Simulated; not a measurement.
Here is an unrelaxed guess for ZnF2.

Space group Cmc2_1 (No. 36). a = 4.682 Å, b = 4.829 Å, c = 4.415 Å, α = 90.00°, β = 90.00°, γ = 90.00°
```json
{"atom": "Zn", "site": "4a", "symmetry": "m..", "x": "0.5000", "y": "0.1561", "z": "0.2144"}
{"atom": "F", "site": "8b", "symmetry": "1", "x": "0.2566", "y": "0.1006", "z": "0.8929"}
```

All numbers below come from DFT PBE, scalar-relativistic, plane waves, PAW. Plane waves to 420 eV, a k mesh through Γ of 6×6×4 on the computed 6-atom cell and Gaussian smearing (0.10 eV); no spin polarisation.

Formation energies are uncorrected and refer to the elements' standard structures at the same level (F₂ as a molecule).

Q: Estimate its pressure, forces and energy as it stands.

A: The pressure is 84.4 GPa (the mean over three directions, positive in compression), the largest force is 1.84 eV/Å, and the energy is −1.49 eV/atom against the elements. The shortest distance is 1.84 Å.

Q: Is it a good guess?

A: A rough one: relaxing gains about 0.69 eV/atom in 23 ionic steps and ends at −2.187 eV/atom on the finer mesh. The symmetry stays Cmc2_1 (No. 36). The volume per atom grows by 42.9 %, from 8.3 to 11.9 Å³. The shortest distance goes from 1.84 Å (Zn–F) to 2.03 Å (Zn–F). Conventional cell: a = 5.206 Å, b = 5.463 Å, c = 5.016 Å. Zn has 6 F at 2.03–2.19 Å; F has 3 Zn at 2.03–2.19 Å.

The last run used a 6×6×6 mesh for its 6-atom cell and Gaussian smearing of 0.02 eV. The relaxation can't lower the symmetry of the start, and the grade says only how near the guess is to its own end. A later test with randomly moved atoms came back to the same energy, though modes that don't fit the test's cell weren't probed.

Wall-clock times with 6 atoms in the input, where recorded: PBE single point, 4.3 s; PBE cell relaxation (2 runs), 28 s to 2.2 min each. They ran on one thread of Arm Neoverse V2. Launch command: `dft run input.yaml --threads 1 --pin off --max-ram 2560MiB --backend cpu --events-out ev --progress --plain --runs-dir out`. This isn't a like-for-like benchmark. The hosts were shared with other jobs. The program was a development build.
